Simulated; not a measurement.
Input and output of a single-point calculation on In3GaN4, ordered on the zincblende lattice (Amm2) with 8 atoms a cell (r2SCAN). The geometry is the r2SCAN minimum.

Input (YAML):
```yaml
crystal:
  lattice:
    - [3.4416769424, 0.0, 0.0]
    - [0.0, 3.4490710891, 4.8851350817]
    - [0.0, -3.4490710891, 4.8851350817]
  atoms:
    - { symbol: Ga, position: [0.0, -0.0014439219, -0.0014439219] }
    - { symbol: In, position: [0.5, 0.0003961637, 0.4999266663] }
    - { symbol: In, position: [0.5, 0.4999266663, 0.0003961637] }
    - { symbol: In, position: [0.0, 0.499372769, 0.499372769] }
    - { symbol: "N", position: [0.5, 0.1108138358, 0.1108138358] }
    - { symbol: "N", position: [0.0, 0.1173276943, 0.6485494459] }
    - { symbol: "N", position: [0.0, 0.6485494459, 0.1173276943] }
    - { symbol: "N", position: [0.5, 0.6250573469, 0.6250573469] }
kpoints:
  mp_grid: { grid: [8, 4, 4] }
  band_path:
    path:
      - [0.0, 0.0, 0.0]
      - [0.0, 0.5, 0.5]
      - [0.0, 0.6253790247, 0.3746209753]
      - [0.0, 0.3746209753, -0.3746209753]
      - [0.5, 0.0, 0.0]
      - [0.5, 0.3746209753, -0.3746209753]
      - [0.5, 0.6253790247, 0.3746209753]
      - [0.5, 0.5, 0.5]
      - [0.0, 0.5, 0.0]
      - [0.0, 0.0374620975, -0.0374620975]
    npoints: 1
hamiltonian:
  xc: r2scan
scf:
  occupations: { method: fermi_dirac, width: 0.02 }
  n_extra_bands: 6
output:
  forces: true
  stress: true
  eigenvalues: true
```

Command: `dft run input.yaml --threads 4 --pin off --max-ram 6451MiB --backend cpu --events-out ev --progress --plain --runs-dir out`.

**Question.** It took 12 s on 4 threads of Intel(R) Xeon(R) Platinum 8259CL CPU @ 2.50GHz (Skylake/Cascade Lake) (shared host), load about 0.3 per core. What peak of host memory did it reach?

**Answer.** About 0.76 GiB.

Main lines of the log:
```
Pseudopotential: Ga, paw, valence charge 13, recommended cutoff 500 eV (meta_gga)
Pseudopotential: In, paw, valence charge 13, recommended cutoff 500 eV (meta_gga)
Pseudopotential: N, paw, valence charge 5, recommended cutoff 500 eV (meta_gga)
Functional definition: r2SCAN
Crystal: 8 atoms, lattice volume = 115.979 Å³
Basis set: ecut = 500 eV, 2973 PW (Γ)
Bands: 42, of which v1, the nominal top of the filled ones, is band 36 counted from 1 (35 counted from 0)
Symmetry: 4 space group operations
Space group: Amm2 (ITA 38)
k-points: 35 of 128 (time reversal used)
Free energy (F): -22166.375957 eV
Internal energy: -22166.375867 eV  (E = F + TS)
E sigma→0 (E₀):  -22166.375912 eV
Entropy (-TS):   -0.000091 eV (-0.011 meV/atom)
Fermi energy:    9.429229 eV
--- Per-component energies (eV) ---
  E_band       = -56.460140
  E_kinetic    = 1367.509820
  E_local      = -5808.675667
  E_nonlocal   = 1722.487055
  E_hartree    = 2397.342683
  E_xc         = -899.281437
  E_vxc        = -711.193465
  E_paw        = -15087.377600
  E_vpaw       = -1465.202029
  E_vtau       = 43.928702
  E_ewald      = -5860.506081
  E_core_change = 2.125309
  E_smearing   = -0.000091
--- Forces (eV/Å), atoms counted from 1 ---
  atom   1  Ga      0.00000      0.00000    -0.00291
  atom   2  In      0.00000      0.00043    -0.00127
  atom   3  In      0.00000    -0.00043    -0.00127
  atom   4  In      0.00000      0.00000      0.00048
  atom   5  N       0.00000      0.00000      0.00274
  atom   6  N       0.00000    -0.00020      0.00103
  atom   7  N       0.00000      0.00020      0.00103
  atom   8  N       0.00000      0.00000      0.00017
--- Stress (GPa, compression-positive) ---
       -0.015521       0.000000       0.000000
        0.000000       0.012068       0.000000
        0.000000       0.000000       0.024423
  P = ⅓ Tr σ = 0.0070 GPa (0.070 kbar)
--- Band table (eV; the first three rows and the last of 35) ---
  k-point 0: bands = […, 8.3045, 8.4187, 8.6188, 9.2600, 9.2982, 9.3589, 9.4979, 12.6525, 13.0167, 13.1991, …]
  k-point 1: bands = […, 7.8573, 8.1121, 8.4677, 8.6220, 9.1774, 9.2254, 10.8655, 12.7655, 13.2982, 13.9239, …]
  k-point 2: bands = […, 7.3159, 7.7894, 8.6374, 8.7831, 8.9968, 9.0016, 11.8720, 12.3008, 13.9735, 14.5665, …]
  k-point 34: bands = […, 6.9007, 7.0721, 8.2172, 8.4488, 8.4579, 8.6082, 12.4109, 12.7099, 12.8839, 13.3380, …]
```

The rows of the band table are 0: (0, 0, 0) = Γ, 1: (0, 0, 1/4), 2: (0, 0, -1/2) = S, 34: (-1/2, -1/2, -1/2) = T.

The file bands.tsv (bands near the Fermi energy, numbered from 0, rounded):
```tsv
# k_distance	band_31	band_32	band_33	band_34	band_35	band_36	band_37	band_38	band_39
# fermi_ev = 9.429229
# [0, 0, 0] at k_distance = 0.000000
# [0, 0.5, 0.5] at k_distance = 0.643092
# [0, 0.6253790247, 0.3746209753] at k_distance = 0.871496
# [0, 0.3746209753, -0.3746209753] at k_distance = 1.658722
# [0.5, 0, 0] at k_distance = 2.798439
# [0.5, 0.3746209753, -0.3746209753] at k_distance = 3.480887
# [0.5, 0.6253790247, 0.3746209753] at k_distance = 4.268113
# [0.5, 0.5, 0.5] at k_distance = 4.496516
# [0, 0.5, 0] at k_distance = 5.566107
# [0, 0.0374620975, -0.0374620975] at k_distance = 6.069398
# levels_relative_to = fermi_ev
0.000	-1.011	-0.810	-0.169	-0.131	-0.070	0.069	3.223	3.588	3.770
0.643	-1.593	-1.224	-1.193	-1.009	-0.867	3.095	3.399	5.018	5.103
0.871	-1.470	-1.305	-1.281	-1.164	-0.535	3.201	3.632	3.977	5.644
1.659	-1.470	-1.305	-1.281	-1.164	-0.535	3.201	3.632	3.977	5.644
2.798	-3.223	-2.936	-2.781	-1.256	-0.853	4.694	4.960	5.759	6.065
3.481	-2.336	-1.819	-1.430	-1.120	-1.109	3.375	3.593	4.153	4.463
4.268	-2.336	-1.819	-1.430	-1.120	-1.109	3.375	3.593	4.153	4.463
4.497	-2.357	-1.212	-0.980	-0.971	-0.821	2.982	3.281	3.455	3.909
5.566	-1.640	-0.792	-0.646	-0.432	-0.428	2.443	2.872	4.544	5.137
6.069	-1.028	-0.816	-0.423	-0.182	-0.074	0.360	3.267	3.583	3.813
```
In order the rows are Γ, Y, C₀, Σ₀, Z, A₀, E₀, T, S, Σ₀–Γ (0.90).

r2SCAN gives a direct gap of 0.14 eV at Γ. The mean stress is close to zero (0.01 GPa).

No spin polarisation and no zero-point or thermal motion; the cell was built from a prototype and may be hypothetical.

Spin-orbit coupling is left out, which matters wherever the heavy atoms make up the band edges.
